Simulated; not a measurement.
Theory: DFT PBE, scalar-relativistic, plane waves, PAW. Settings: cutoff 420 eV, Γ-centred meshes spaced at most about 0.3 Å⁻¹, and about 0.25 Å⁻¹ or finer for metals (2π included), Gaussian smearing. No spin polarisation.

All energies are static (0 K, no zero-point motion).

Two forms of BeTe3 were relaxed alike.

A.

```cif
data_structure
_symmetry_space_group_name_H-M 'P6/mmm'
_symmetry_Int_Tables_number 191
_cell_length_a 5.3212
_cell_length_b 5.3212
_cell_length_c 4.6856
_cell_angle_alpha 90.000
_cell_angle_beta 90.000
_cell_angle_gamma 120.000
_cell_volume 114.90
loop_
_atom_site_label
_atom_site_type_symbol
_atom_site_symmetry_multiplicity
_atom_site_Wyckoff_symbol
_atom_site_fract_x
_atom_site_fract_y
_atom_site_fract_z
_atom_site_occupancy
Be1 Be 1 b 0.00000 0.00000 0.50000 1
Te1 Te 2 d 0.33333 0.66667 0.50000 1
Te2 Te 1 a 0.00000 0.00000 0.00000 1
```

B.

```cif
data_structure
_symmetry_space_group_name_H-M 'Im-3m'
_symmetry_Int_Tables_number 229
_cell_length_a 6.0124
_cell_length_b 6.0124
_cell_length_c 6.0124
_cell_angle_alpha 90.000
_cell_angle_beta 90.000
_cell_angle_gamma 90.000
_cell_volume 217.34
loop_
_atom_site_label
_atom_site_type_symbol
_atom_site_symmetry_multiplicity
_atom_site_Wyckoff_symbol
_atom_site_fract_x
_atom_site_fract_y
_atom_site_fract_z
_atom_site_occupancy
Be1 Be 2 a 0.00000 0.00000 0.00000 1
Te1 Te 6 b 0.50000 0.00000 0.00000 1
```

Task: Which is lower in energy, and by how much?

Result: B is lower, by 205 meV/atom. A has space group P6/mmm (No. 191), 28.7 Å³/atom and no gap on its mesh; B has space group Im-3m (No. 229), 27.2 Å³/atom and no gap. Counting Te atoms around Be (those within 1.25 times the shortest such distance or 1.15 times the sum of covalent radii; the shortest distance is added where it is long for a bond), A has Be 2 and B has Be 6 from 3.0 Å. B holds Te–Te bonds in all directions (shortest 3.01 Å); in A the shortest Te–Te distance is 3.07 Å, near bonding range too. Even the lower one lies +0.29 eV/atom against the reference forms of the elements (uncorrected), so neither is stable at this level. In A, Be has 2 Te at 2.34 Å and 6 Te at 3.07 Å; Te on a site of symmetry -6m2 is surrounded by 3 Te at 3.07 Å and 3 Be at 3.07 Å; around Te on a site of symmetry 6/mmm lie 2 Be at 2.34 Å. In B, Be is surrounded by 6 Te at 3.01 Å; Te is surrounded by 2 Be at 3.01 Å and 4 Te at 3.01 Å. Both come from invented guesses. The lowest form computed isn't among them: it has space group P-6m2 (No. 187), 25.4 Å³/atom and lies 105 meV/atom below the best shown.

Weakly bound directions are ill-defined at this level, which has no dispersion term (P6/mmm), and this can change margins and order among such cells. These runs have no spin–orbit coupling, which can matter for Te. Cells relaxed within their symmetry can be saddle points. Some structure types and database cells were kept out of the candidates from the start, so a known form may be missing.

The cubic form wins by 205 meV/atom even though it gives up the only Be–Te contacts of normal bond length. In the hexagonal form Be has two close Te neighbours at 2.34 Å, whereas the six at 3.01 Å in the cubic form are too distant for full bonds, so its higher Be count doesn't mean stronger Be–Te bonding. The preference probably comes from the tellurium framework: every Te in B has four Te neighbours at 3.01 Å, while in A one Te in three has no comparably close Te contact. These distances are long for Te–Te single bonds and suggest delocalised, multicentre p-σ bonding, in keeping with the missing gap.

Neither arrangement gives small Be the compact tetrahedral surroundings it has in semiconducting BeTe, which probably contributes to the positive formation energy. The P-6m2 form lowers the energy further but still lies above the elements. The ordering therefore ranks two unfavourable structures and doesn't identify a ground state for BeTe3; separation into BeTe and Te would be the expected outcome.
